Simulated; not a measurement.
# YN (zincblende): gap against strain (uniaxial along z, other directions held)

YN in the zincblende structure, relaxed with r2SCAN, then strained (uniaxial along z, other directions held; changes of length per length, axes as in the cell below) with the atoms relaxed again within the symmetry that is left. It is cubic, F-43m (No. 216); conventional cell a = 5.267 Å, 18.27 Å³ an atom. Y has 4 N at 2.28 Å; N has 4 Y at 2.28 Å. These are computed values for a spin-unpolarised cell that may be hypothetical; none is a measurement.

```
CELL_PARAMETERS angstrom
0.00000 2.63372 2.63372
2.63372 0.00000 2.63372
2.63372 2.63372 0.00000
ATOMIC_POSITIONS crystal
Y 0.00000 0.00000 0.00000
N 0.25000 0.25000 0.25000
```

Gaps are the least over each mesh (PBE 8×8×8, r2SCAN 8×8×8 when unstrained) and the special points, which keep their unstrained names; stress is the change from the unstrained cell, compression positive.

```tsv
strain (%)	gap, PBE (eV)	gap, r2SCAN (eV)	edges, r2SCAN	stress along the strain, r2SCAN (GPa)	energy rise, r2SCAN (meV/atom)
0.0	2.075	2.508	W → Γ	0.00	0.0
+0.3	2.064	2.497	W → Γ	-0.42	0.1
+2.01	2.004	2.437	W → Γ	-2.82	3.2
+3.14	1.967	2.399	W → Γ	-4.41	7.9
```

Task: Estimate the row for a strain of +4.6 %.

Result:
```tsv
strain (%)	gap, PBE (eV)	gap, r2SCAN (eV)	edges, r2SCAN	stress along the strain, r2SCAN (GPa)	energy rise, r2SCAN (meV/atom)
+4.6	1.917	2.346	(3/8, -1/2, -1/8) → Γ	-6.46	17.0
```

Wall times with 2 atoms in the input: PBE single point (5 runs), 0.85 to 1.6 s each; r2SCAN single point (5 runs), 1.6 to 3.8 s each. They ran on 2 to 4 threads of Arm Neoverse V2 (where recorded). This isn't a like-for-like benchmark. Some hosts were shared with other jobs. The program was a development build.
